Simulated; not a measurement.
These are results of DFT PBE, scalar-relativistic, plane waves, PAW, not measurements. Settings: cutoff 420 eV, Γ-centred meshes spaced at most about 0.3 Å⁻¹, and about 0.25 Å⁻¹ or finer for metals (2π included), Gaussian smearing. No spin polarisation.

These are static total energies at zero pressure.

Question: Order these relaxed structures of AlInSbN2 by energy, lowest first, with the energy over the lowest of them.
A.

Space group Pmm2 (No. 25). a = 2.926 Å, b = 5.358 Å, c = 11.091 Å, α = 90.00°, β = 90.00°, γ = 90.00°
```tsv
atom	site	symmetry	x	y	z
Al	1b	mm2	0.0000	0.5000	0.4116
In	1a	mm2	0.0000	0.0000	0.5208
Sb	1b	mm2	0.0000	0.5000	0.6709
N	1a	mm2	0.0000	0.0000	0.1009
N	1a	mm2	0.0000	0.0000	0.0016
```

B.

Space group Cmcm (No. 63). a = 5.696 Å, b = 11.619 Å, c = 5.629 Å, α = 90.00°, β = 90.00°, γ = 90.00°
| atom | site | symmetry | x | y | z |
| --- | --- | --- | --- | --- | --- |
| Al | 4c | m2m | 0.5000 | 0.2638 | 0.2500 |
| In | 4c | m2m | 0.0000 | 0.4132 | 0.2500 |
| Sb | 4c | m2m | 0.0000 | 0.0777 | 0.2500 |
| N | 8e | 2.. | 0.7607 | 0.0000 | 0.0000 |

C.

Space group Pmm2 (No. 25). a = 3.257 Å, b = 4.446 Å, c = 6.837 Å, α = 90.00°, β = 90.00°, γ = 90.00°
```tsv
atom	site	symmetry	x	y	z
Al	1b	mm2	0.0000	0.5000	0.8730
In	1d	mm2	0.5000	0.5000	0.4429
Sb	1a	mm2	0.0000	0.0000	0.1138
N	1c	mm2	0.5000	0.0000	0.3153
N	1d	mm2	0.5000	0.5000	0.7551
```

D.

Space group P3m1 (No. 156). a = 3.197 Å, b = 3.197 Å, c = 9.416 Å, α = 90.00°, β = 90.00°, γ = 120.00°
```
atom  site  symmetry       x       y       z
  Al    1a       3m. 0.0000  0.0000  0.3613
  In    1b       3m. 0.3333  0.6667  0.0590
  Sb    1c       3m. 0.6667  0.3333  0.6965
   N    1c       3m. 0.6667  0.3333  0.3122
   N    1a       3m. 0.0000  0.0000  0.5710
```

E.

Space group P4/mmm (No. 123). a = 4.742 Å, b = 4.742 Å, c = 5.773 Å, α = 90.00°, β = 90.00°, γ = 90.00°
```tsv
atom	site	symmetry	x	y	z
Al	1a	4/mmm	0.0000	0.0000	0.0000
In	1b	4/mmm	0.0000	0.0000	0.5000
Sb	1d	4/mmm	0.5000	0.5000	0.5000
N	2h	4mm	0.5000	0.5000	0.0996
```

Answer: D (0 meV/atom), C (317 meV/atom), A (438 meV/atom), E (880 meV/atom), B (905 meV/atom). A holds Sb–Sb chains (shortest 2.93 Å) and N–N pairs as short as in free N₂ molecules (shortest 1.10 Å); E holds N–N pairs (shortest 1.15 Å) (bonds between like non-metal atoms; other contacts aren't counted). All come from invented guesses.

The k mesh leaves some 4 meV/atom of noise in the energy of each metallic cell. Weakly bound directions are ill-defined at this level, which has no dispersion term (P3m1, Pmm2 at 34.8 Å³/atom), and this can change margins and order among such cells. Spin–orbit coupling, which can matter for Sb, is left out. In P3m1, Pmm2 at 19.8 Å³/atom, Pmm2 at 34.8 Å³/atom, P4/mmm an odd number of electrons in the primitive cell allows no gap without spin; a larger cell or a magnetic state could open one. Cells relaxed within their symmetry can be saddle points. Some types were kept out of the candidates beforehand, so the set may lack a known form.
